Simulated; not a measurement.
# ZrS2 (CdCl2 type): a single-point run

The task is a single-point run on ZrS2 (CdCl2 type). The structure is shown as the input types it.

Program: an electronic-structure code. Level of theory: Kohn-Sham DFT, with the functional, basis and potentials that each input names. These are calculated values, not measurements.

2 further runs of the same task are left out: 2 that didn't finish. Runs told in other sessions of the task aren't counted.

### 1 Starting point

Symmetry: R-3m, No. 166, trigonal system. The conventional cell has a = 3.686 Å, b = 3.686 Å, c = 20.829 Å, α = 90.00°, β = 90.00°, γ = 120.00°. Zr (site symmetry -3m) is surrounded by 6 S at 2.57 Å. S (site symmetry 3m) has 3 Zr at 2.57 Å in its first shell of neighbours.

As a file:

```xyz
3
Lattice="1.8431 1.0641 6.9430 -1.8431 1.0641 6.9430 0.0000 -2.1282 6.9430" Properties=species:S:1:pos:R:3 pbc="T T T"
Zr    0.0000    0.0000    0.0000
S     0.0000    0.0000    5.4956
S     0.0000    0.0000   15.3333
```

### 2 The calculation

File input.yaml:

```yaml
crystal:
  lattice:
    - [1.84309746932, 1.064112820072, 6.942957576097]
    - [-1.84309746932, 1.064112820072, 6.942957576097]
    - [0.0, -2.128225640093, 6.942957576105]
  atoms:
    - { symbol: Zr, position: [0.0, 0.0, 0.0] }
    - { symbol: S, position: [0.2638440722, 0.2638440722, 0.2638440722] }
    - { symbol: S, position: [0.7361559278, 0.7361559278, 0.7361559278] }
basis:
  ecutwfc: 420
  ecutrho_ratio: 4
kpoints:
  mp_grid: { grid: [10, 10, 10] }
hamiltonian:
  xc: pbe
  hubbard: { sites: [{ species: Zr, l: d, u_eff: -5.0 }] }
scf:
  occupations: { method: gaussian, width: 0.05 }
  max_iter: 50
output:
  forces: true
  stress: true
```

Run with:

```sh
$ dft run input.yaml --threads 2 --pin off --max-ram 2662MiB --backend cpu --events-out ev --progress --plain --runs-dir out
```

**Question.** How will this run end, and is anything wrong with its input?

The program finished normally. Convergence says nothing about whether the input makes sense.

In the input, hamiltonian.hubbard.sites is [{species: Zr, l: d, u_eff: -5.0}]. The U is negative: it rewards fractional occupations of the shell, where a positive U penalises them, and shifts its filled levels up and its empty ones down.

The test: delete hamiltonian.hubbard.sites.

Cost: of two timed runs behind this (inputs of 3 atoms), the shorter needed 6.1 s of wall time and the longer 28 s, on 2 threads of Arm Neoverse V2. Of these: PBE single point, 28 s. The hosts were shared with other jobs. The program was a development build.
